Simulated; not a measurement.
input.yaml

```yaml
crystal:
  lattice:
    - [2.8532554367, 0.0, 0.0]
    - [-1.4266277184, 2.4709916916, 0.0]
    - [0.0, 0.0, 4.504611726]
  atoms:
    - { symbol: Ga, position: [0.3333333333, 0.6666666667, 0.25] }
    - { symbol: Ga, position: [0.6666666667, 0.3333333333, 0.75] }
hamiltonian:
  xc: lda
  pseudopotentials:
    kind: paw
    paw:
      Ga: "pseudopotentials/Ga.paw"
basis:
  ecutwfc: 420
  fft_grid_basis: typed
kpoints:
  mp_grid: { grid: [14, 14, 8], shift: [0, 0, 0] }
magnetization:
  spin_polarized: false
scf:
  occupations: { method: fermi_dirac, width: 0.1 }
  lower_state_search: "off"
output:
  stress: true
  write_density: true
  write_potential: true
  elf: true
  volumetric_format: npy
```

Terminal output

```
Warning: the record states the generating functional pbe (its physics header spells it `PBE`), which answers neither for hamiltonian.xc's functional nor for the lda family's — results may be inconsistent (PPs are generated against a specific XC)
Engine: dft, x86_64-unknown-linux-gnu
Pseudopotentials: kind: paw
Pseudopotential: Ga, paw, valence charge 13, recommended cutoff 420 eV (normal) 
Functional definition: SPW92
  exchange = slater_x
  correlation = pw_c
Crystal: 2 atoms, lattice volume = 31.759 Å³
Basis set: ecut = 420 eV, 615 PW (Γ)
Bands: 17, of which v1, the nominal top of the filled ones, is band 13 counted from 1 (12 counted from 0)
Symmetry: 24 space group operations
Space group: P63/mmc (ITA 194), of the structure as read, at distance tolerance 3.2e-5 Å
k-points: 120 of 1568
Non-local potential: Ga, projectors of the file, l = 0: 2, l = 1: 2, l = 2: 3, l = 3: 1
PAW form: soft (Blöchl's): semilocal exchange-correlation on the pseudo side does not see the compensation charge
PAW frozen core: Ga, regenerated for the run's functional, and the local potential with it (the file was generated under x = pbe(κ = 0.804, μ = 0.2195149727645171), c = pbe(β = 0.06672455060314922))
PAW one-centre angular grid: Ga, 590 points (default); XC on 64 Gauss nodes
Initial density: superposition of atomic densities (neutral atoms: chi_scale 0, normalization atom), corrected by the library's trained network
Initial wavefunctions: pseudopotential atomic-orbital guess
Functional: x = slater, c = lda
SCF iter   1: F=—  HF=-7413.791625 eV  |F-HF|=—  |Δ(HF+E_count)|=         —  Δρ=7.48e-3  dr2=6.43e-3  ethr=1.77e-3  ⟨swp⟩=5.0  Hψ=9005  notcnv=0
SCF iter   2: F=—  HF=-7413.789466 eV  |F-HF|=—  |Δ(HF+E_count)|=   2.16e-3  Δρ=3.96e-3  dr2=2.35e-3  ethr=2.47e-5  ⟨swp⟩=2.3  Hψ=4456  notcnv=0
SCF iter   3: F=—  HF=-7413.788982 eV  |F-HF|=—  |Δ(HF+E_count)|=   4.84e-4  Δρ=1.28e-3  dr2=2.10e-4  ethr=9.04e-6  ⟨swp⟩=2.7  Hψ=3595  notcnv=0
SCF iter   4: F=—  HF=-7413.788783 eV  |F-HF|=—  |Δ(HF+E_count)|=   1.99e-4  Δρ=2.65e-4  dr2=7.88e-6  ethr=8.07e-7  ⟨swp⟩=2.0  Hψ=3579  notcnv=0
SCF iter   5: F=—  HF=-7413.788779 eV  |F-HF|=—  |Δ(HF+E_count)|=   4.35e-6  Δρ=2.75e-5  dr2=9.45e-8  ethr=3.03e-8  ⟨swp⟩=2.0  Hψ=3570  notcnv=0
SCF iter   6: F=-7413.788779 eV  HF=-7413.788779 eV  |F-HF|=1.87e-10  |Δ(HF+E_count)|=   1.14e-7  Δρ=3.37e-6  dr2=1.49e-9  ethr=3.64e-10  ⟨swp⟩=7.7  Hψ=12867  notcnv=0
SCF 1 converged in 6 iterations: F = -7413.788779 eV  dr2 = 1.49e-9
SCF converged after 6 iterations
Free energy (F): -7413.788779 eV
Harris-Foulkes:  -7413.788779 eV  (|F-HF|=1.87e-10)
Internal energy: -7413.760878 eV  (E = F + TS)
E sigma→0 (E₀):  -7413.774829 eV
Entropy (-TS):   -0.027901 eV (-13.950 meV/atom)
Fermi energy:    11.908824 eV
--- Per-component energies (eV) ---
  E_band       = -21.690760
  E_kinetic    = 234.298670
  E_local      = -3321.453220  (includes V_loc(G=0)·N_el)
  E_nonlocal   = 848.128161
  E_hartree    = 1576.653691
  E_xc         = -140.780422
  E_vxc        = -120.876436  (∫ρ·V_xc dr)
  E_paw        = -3818.253951  (= ΣΔE_a)
  E_vpaw       = -815.096068  (= ΣTr[D̂ρ^β])
  E_aug_tail   = -0.000251  (compensation charges beyond the density's cutoff)
  E_ewald      = -2795.810515
  E_core_change = 3.456960  (= ΣΔE_core)
  E_smearing   = -0.027901  (= −TS)
  E_closure    = -0.000000  (closes the sum)
  Σ components = -7413.788779   (vs F -7413.788779, Δ=0.00e0)
--- Stress (GPa, compression-positive) ---
        6.473411      -0.000000       0.000000
       -0.000000       6.473411       0.000000
        0.000000       0.000000       7.141665
  P = ⅓ Tr σ = 6.6962 GPa (66.962 kbar)
--- Band table (eV; the first three rows and the last of 120) ---
  k-point 0: bands = ["-3.4295", "-3.2491", "-3.2491", "-3.2485", "-3.2087", "-3.2087", "-3.1753", "-3.1753", "-2.9503", "-2.9503", "-0.5894", "7.2012", "7.2456", "22.3478", "22.3478", "24.5945", "24.5945"]
  k-point 1: bands = ["-3.4205", "-3.2619", "-3.2619", "-3.2514", "-3.2157", "-3.2157", "-3.1525", "-3.1525", "-2.9535", "-2.9535", "-0.4713", "5.3973", "9.2760", "22.4563", "22.4563", "24.6072", "24.6072"]
  k-point 2: bands = ["-3.3954", "-3.2777", "-3.2777", "-3.2627", "-3.2336", "-3.2336", "-3.1080", "-3.1080", "-2.9644", "-2.9644", "-0.1132", "3.8052", "11.5466", "22.4781", "22.7726", "22.7726", "24.5823"]
  k-point 119: bands = ["-3.3767", "-3.3767", "-3.2381", "-3.2381", "-3.1618", "-3.1618", "-3.0960", "-3.0960", "-2.9420", "-2.9420", "8.9390", "8.9390", "9.6050", "9.6050", "11.5008", "11.5008", "22.3618"]
```

Launched by

```sh
dft run input.yaml --threads 2 --pin off --max-ram 5120MiB --backend cpu --events-out ev --progress --plain --runs-dir out
```

On 2 threads of Intel(R) Xeon(R) Platinum 8375C CPU @ 2.90GHz (Ice Lake) (shared host) this took about 2.4 s of wall time and 4.2 s of CPU time.
